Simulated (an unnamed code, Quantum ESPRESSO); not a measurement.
# silicene, 1 layer: capacitance across a vacuum gap, part 4 of 5

Wanted: the capacitance of silicene, 1 layer by the effective screening medium.

Quantum ESPRESSO 7.5; plane-wave DFT, PBE, GBRV ultrasoft pseudopotentials; geometry by the unnamed code with PAW datasets.

So far. Step 8 (SCF with pw.x: charge 0.0778 e): The electrode's potential over the Fermi level goes from 6.859 to 8.970 eV, the far face's from 4.893 to 4.994 eV. Step 8 (SCF with pw.x: charge 0.0778 e): Gauss's law asks for a slope of 180.95 q/A = 1.085 eV/Å in the gap; the run gives 1.085.

**10. SCF with pw.x: between two electrodes with a field of -0.004 Ry/bohr**

bc2 puts electrodes at both ends of the cell; esm_efield times the cell length sets the bias between them, and the slab stays neutral.

The input, bc2.in:

```
&control
  prefix = 'bc2'
  outdir = './out'
  pseudo_dir = './pseudo'
  calculation = 'scf'
  tprnfor = .true.
/
&system
  ibrav = 0
  nat = 2
  ntyp = 1
  ecutwfc = 40
  ecutrho = 200
  occupations = 'smearing'
  smearing = 'fd'
  degauss = 0.004
  assume_isolated = 'esm'
  esm_bc = 'bc2'
  esm_efield = -0.004
/
&electrons
  conv_thr = 1e-07
  mixing_beta = 0.4
  electron_maxstep = 120
  mixing_mode = 'local-TF'
/
ATOMIC_SPECIES
  Si  28.0850  si_pbe_v1.uspp.F.UPF
CELL_PARAMETERS angstrom
  3.86999999997357 0.00000000000000 0.00000000000000
  -1.93499999998679 3.35151831262289 0.00000000000000
  0.00000000000000 0.00000000000000 16.45000000000000
ATOMIC_POSITIONS crystal
  Si  0.666666666667 0.333333333333 -0.013677811600
  Si  0.333333333333 0.666666666667 0.013677811600
K_POINTS automatic
  54 54 1 0 0 0
```

The run is started by

```console
$ OMP_NUM_THREADS=1 mpirun -n 4 pw.x -nk 4 -in bc2.in > bc2.out
```

Output:

```text
[banner, memory and clock lines left out]
Program PWSCF v.7.5 starts
[citation notice left out]

[...]
Message from routine setup:
[...]
bravais-lattice index     =            0
     lattice parameter (alat)  =       7.3132  a.u.
     unit-cell volume          =    1439.8428 (a.u.)^3
     number of atoms/cell      =            2
     number of atomic types    =            1
     number of electrons       =         8.00
     number of Kohn-Sham states=            8
     kinetic-energy cutoff     =      40.0000  Ry
     charge density cutoff     =     200.0000  Ry
     scf convergence threshold =      1.0E-07
     mixing beta               =       0.4000
     number of iterations used =            8  local-TF  mixing
     Exchange-correlation= SLA  PW   PBE  PBE
                           (   1   4   3   4   0   0   0)

     Effective Screening Medium Method
     Boundary Conditions: Metal-Slab-Metal
     total charge in unit cell        =   0.0000
     field strength                   =  -0.0040 Ry/a.u.
     grid points for fit at edges     =        4

[...]
PseudoPot. # 1 for Si read from file:
     ./pseudo/si_pbe_v1.uspp.F.UPF
     Pseudo is Ultrasoft + core correction, Zval =  4.0
     Generated by new atomic code, or converted to UPF format
     Using radial grid of  899 points,  6 beta functions with:
                l(1) =   0
                l(2) =   0
                l(3) =   1
                l(4) =   1
                l(5) =   2
                l(6) =   2
     Q(r) pseudized with  8 coefficients,  rinner =    0.900   0.900   0.900
                                                       0.900   0.900

     atomic species   valence    mass     pseudopotential
     Si                4.00    28.08500     Si( 1.00)

      6 Sym. Ops. (no inversion) found

[...]
number of k points=   271  Fermi-Dirac smearing, width (Ry)=  0.0040

     Number of k-points >= 100: set verbosity='high' to print them.

     Dense  grid:    68959 G-vectors     FFT dimensions: (  36,  36, 144)

     Smooth grid:    49151 G-vectors     FFT dimensions: (  30,  30, 125)

     Initial potential from superposition of free atoms

     starting charge       7.9987, renormalised to       8.0000

     negative rho (up, down):  5.767E-04 0.000E+00
     Starting wfcs are    8 randomized atomic wfcs

     Self-consistent Calculation

     iteration #  1     ecut=    40.00 Ry     beta= 0.40
     Davidson diagonalization with overlap
     ethr =  1.00E-02,  avg # of iterations =  6.3

     Threshold (ethr) on eigenvalues was too large:
     Diagonalizing with lowered threshold

     Davidson diagonalization with overlap
     ethr =  4.08E-04,  avg # of iterations =  8.3

     negative rho (up, down):  1.401E-04 0.000E+00

     total energy              =     -19.10976936 Ry
     estimated scf accuracy    <       0.05887897 Ry

     iteration #  2     ecut=    40.00 Ry     beta= 0.40
[...]
negative rho (up, down):  4.965E-07 0.000E+00

[...]
total energy              =     -19.09756685 Ry
     estimated scf accuracy    <       0.03557972 Ry

     iteration #  3     ecut=    40.00 Ry     beta= 0.40
[...]
total energy              =     -19.09846949 Ry
     estimated scf accuracy    <       0.00458534 Ry

     iteration #  4     ecut=    40.00 Ry     beta= 0.40
[...]
c_bands:  1 eigenvalues not converged
     c_bands:  1 eigenvalues not converged
     c_bands:  1 eigenvalues not converged
     c_bands:  1 eigenvalues not converged
     c_bands:  1 eigenvalues not converged
     c_bands:  2 eigenvalues not converged
     c_bands:  1 eigenvalues not converged
     c_bands:  1 eigenvalues not converged
     c_bands:  1 eigenvalues not converged
     c_bands:  1 eigenvalues not converged
     c_bands:  1 eigenvalues not converged
     c_bands:  2 eigenvalues not converged
     c_bands:  2 eigenvalues not converged
     c_bands:  2 eigenvalues not converged
     c_bands:  1 eigenvalues not converged
[...]
total energy              =     -19.09894535 Ry
     estimated scf accuracy    <       0.00203563 Ry

     iteration #  5     ecut=    40.00 Ry     beta= 0.40
[...]
c_bands:  2 eigenvalues not converged
     c_bands:  2 eigenvalues not converged
     c_bands:  2 eigenvalues not converged
     c_bands:  1 eigenvalues not converged
[...]
total energy              =     -19.09994366 Ry
     estimated scf accuracy    <       0.00093599 Ry

     iteration #  6     ecut=    40.00 Ry     beta= 0.40
[...]
c_bands:  1 eigenvalues not converged
     c_bands:  1 eigenvalues not converged
     c_bands:  1 eigenvalues not converged
     c_bands:  1 eigenvalues not converged
     c_bands:  1 eigenvalues not converged
     c_bands:  1 eigenvalues not converged
     c_bands:  1 eigenvalues not converged
     c_bands:  1 eigenvalues not converged
[...]
negative rho (up, down):  7.866E-04 0.000E+00

[...]
total energy              =     -19.09971583 Ry
     estimated scf accuracy    <       0.00088111 Ry

[...]
iteration # 11     ecut=    40.00 Ry     beta= 0.40
[...]
c_bands:  1 eigenvalues not converged
     c_bands:  1 eigenvalues not converged
     c_bands:  1 eigenvalues not converged
     c_bands:  1 eigenvalues not converged
     c_bands:  1 eigenvalues not converged
     c_bands:  1 eigenvalues not converged
     c_bands:  1 eigenvalues not converged
     c_bands:  1 eigenvalues not converged
     c_bands:  1 eigenvalues not converged
     c_bands:  1 eigenvalues not converged
     c_bands:  1 eigenvalues not converged
     c_bands:  1 eigenvalues not converged
     c_bands:  1 eigenvalues not converged
     c_bands:  1 eigenvalues not converged
     c_bands:  1 eigenvalues not converged
     c_bands:  2 eigenvalues not converged
     c_bands:  1 eigenvalues not converged
[...]
negative rho (up, down):  7.655E-04 0.000E+00

[...]
total energy              =     -19.09956325 Ry
     estimated scf accuracy    <       0.00000077 Ry

     iteration # 12     ecut=    40.00 Ry     beta= 0.40
[...]
c_bands:  1 eigenvalues not converged
     c_bands:  1 eigenvalues not converged
[...]
negative rho (up, down):  7.656E-04 0.000E+00

[...]
total energy              =     -19.09956248 Ry
     estimated scf accuracy    <       0.00000075 Ry

     iteration # 13     ecut=    40.00 Ry     beta= 0.40
[...]
negative rho (up, down):  7.641E-04 0.000E+00

[...]
total energy              =     -19.09955715 Ry
     estimated scf accuracy    <       0.00000040 Ry

     iteration # 14     ecut=    40.00 Ry     beta= 0.40
[...]
negative rho (up, down):  7.646E-04 0.000E+00

[...]
End of self-consistent calculation

     Number of k-points >= 100: set verbosity='high' to print the bands.

     the Fermi energy is    -5.4510 ev

!    total energy              =     -19.09955935 Ry
     estimated scf accuracy    <       0.00000007 Ry
     smearing contrib. (-TS)   =      -0.00004451 Ry
     internal energy E=F+TS    =     -19.09951484 Ry

     The total energy is F=E-TS. E is the sum of the following terms:
     one-electron contribution =    -240.79428509 Ry
     hartree contribution      =     120.56798215 Ry
     xc contribution           =      -8.45669098 Ry
     ewald contribution        =     109.58347907 Ry

     convergence has been achieved in  14 iterations

     negative rho (up, down):  7.646E-04 0.000E+00

     Forces acting on atoms (cartesian axes, Ry/au):

     atom    1 type  1   force =     0.00000000    0.00000000    0.00006046
     atom    2 type  1   force =     0.00000000    0.00000000   -0.00002537

     Total force =     0.000066     Total SCF correction =     0.000099
     SCF correction compared to forces is large: reduce conv_thr to get better values

[...]
```

Numbers from this step:

| Quantity | Value |
| --- | --- |
| Fermi energy | -5.451 eV |
| slope of the potential below | 0.1285 eV/Å |
| vacuum line at the lower end of the cell, over the Fermi level | 3.759 eV |
| slope of the potential above | 0.1285 eV/Å |
| vacuum line at the upper end of the cell, over the Fermi level | 5.451 eV |

Electrostatic potential energy of an electron; zero at the Fermi level. Table of potential energy, planar mean by z:

| z (Å) | potential energy, planar mean (eV) |
| --- | --- |
| -8.0 | 3.79 |
| -7.5 | 3.85 |
| -7.0 | 3.92 |
| -6.5 | 3.98 |
| -6.0 | 4.04 |
| -5.5 | 4.11 |
| -5.0 | 4.17 |
| -4.5 | 4.24 |
| -4.0 | 4.30 |
| -3.5 | 4.36 |
| -3.0 | 4.41 |
| -2.5 | 4.40 |
| -2.0 | 4.19 |
| -1.5 | 3.22 |
| -1.0 | -0.281 |
| -0.5 | -8.78 |
| 0.0 | -14.6 |
| 0.5 | -8.77 |
| 1.0 | -0.271 |
| 1.5 | 3.27 |
| 2.0 | 4.31 |
| 2.5 | 4.63 |
| 3.0 | 4.76 |
| 3.5 | 4.84 |
| 4.0 | 4.91 |
| 4.5 | 4.97 |
| 5.0 | 5.04 |
| 5.5 | 5.10 |
| 6.0 | 5.17 |
| 6.5 | 5.23 |
| 7.0 | 5.29 |
| 7.5 | 5.36 |
| 8.0 | 5.42 |

The set field of -0.103 V/Å over 16.4 Å is a bias of 1.69 V; the two ends of the cell differ by 1.69 eV. The slope in the vacuum is 0.129 eV/Å in size, more than the set field, because the slab carries little of the drop.

(Continued in part 5 of 5.)

[Logs are printed without paths, hosts, clocks, repeated set-up lines and the standing remarks that a program may print on its own settings, such as how far it seeks lower states.]

[Hosts, paths, dates, database ids (printed as entryN), source tags and the programs' standing remarks are cut or masked in the printed files.]

[Maps of the electrostatic potential energy from the unnamed code leave out the sawtooth potential of an applied field or a dipole correction, so their vacuum need not be flat; planar profiles and work functions include it.]
